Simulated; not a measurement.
This guess for SbAsN2 is about to be relaxed.

```cif
data_structure
_symmetry_space_group_name_H-M 'P4mm'
_symmetry_Int_Tables_number 99
_cell_length_a 4.2135
_cell_length_b 4.2135
_cell_length_c 5.1676
_cell_angle_alpha 90.000
_cell_angle_beta 90.000
_cell_angle_gamma 90.000
_cell_volume 91.74
loop_
_atom_site_label
_atom_site_type_symbol
_atom_site_symmetry_multiplicity
_atom_site_Wyckoff_symbol
_atom_site_fract_x
_atom_site_fract_y
_atom_site_fract_z
_atom_site_occupancy
Sb1 Sb 1 a 0.00000 0.00000 0.38546 1
As1 As 1 b 0.50000 0.50000 0.91187 1
N1 N 1 b 0.50000 0.50000 0.23158 1
N2 N 1 b 0.50000 0.50000 0.59219 1
```

All numbers below come from DFT PBE, scalar-relativistic, plane waves, PAW. Cutoff 420 eV, Gaussian smearing, Γ-centred meshes. Cell and atoms relax first on a coarse mesh and then on a finer one. In between, the cell is made exact in the group found at 0.06 Å. In metals the finer mesh still leaves noise of several meV/atom or more. The steps can't lower the symmetry of their start. No spin polarisation.

A guess keeps its type if space group and coordination stay and the shape of the cell changes little (axis ratios within about 15 %, angles within 6°); the volume may change.

Question: Does this structure survive the relaxation?

Answer: It doesn't keep its type. The symmetry goes from P4mm (No. 99) to P4/mmm (No. 123). The volume per atom shrinks by 36.0 %, from 22.9 to 14.7 Å³. The shortest distance goes from 1.65 Å (As–N) to 1.96 Å (As–N). Counting neighbours within 15 % of an atom's shortest distance, the start has As 2, N 2, Sb 8 and the end As 2, N 1, Sb 8. In detail, at the end around Sb lie 8 N at 2.47 Å and 4 Sb at 3.05 Å; As is surrounded by 2 N at 1.96 Å; N has 1 As at 1.96 Å, 1 N at 2.41 Å and 4 Sb at 2.47 Å.

```xyz
4
Lattice="3.0477 0.0000 0.0000 0.0000 3.0477 0.0000 0.0000 0.0000 6.3184" Properties=species:S:1:pos:R:3 pbc="T T T"
Sb    0.0000    0.0000    0.0000
As    1.5238    1.5238    3.1592
N     1.5238    1.5238    5.1159
N     1.5238    1.5238    1.2025
```

Formation energies are uncorrected and refer to the elements' standard structures at the same level (N₂ as a molecule).

Question: At what energy does it end?

Answer: +1.16 eV/atom. It can't be a ground state, since the elements alone are lower.

The last run used a 16×16×8 mesh (in the run's order of axes) for its 4-atom cell and Gaussian smearing of 0.10 eV. These runs have no spin–orbit coupling, which can matter for Sb. The reference form of As is held partly by dispersion forces, which this level lacks. Symmetry constrained the relaxation, so the result can be a saddle point. Another cell of SbAsN2 relaxed alike, in I-4m2, lies 0.52 eV/atom lower, so this cell isn't the stable form at this level.

Wall times with 4 atoms in the input, where recorded: PBE single point, 4.6 s; PBE cell relaxation (4 runs), 20 s to 8 min each. They ran on one thread of Intel Xeon at 2.7 GHz. Launch command: `dft run input.yaml --threads 1 --pin off --max-ram 2560MiB --backend cpu --events-out ev --progress --plain --runs-dir out`. The times give a sense of scale, and aren't a controlled comparison. The hosts were shared with other jobs. The program was a development build.
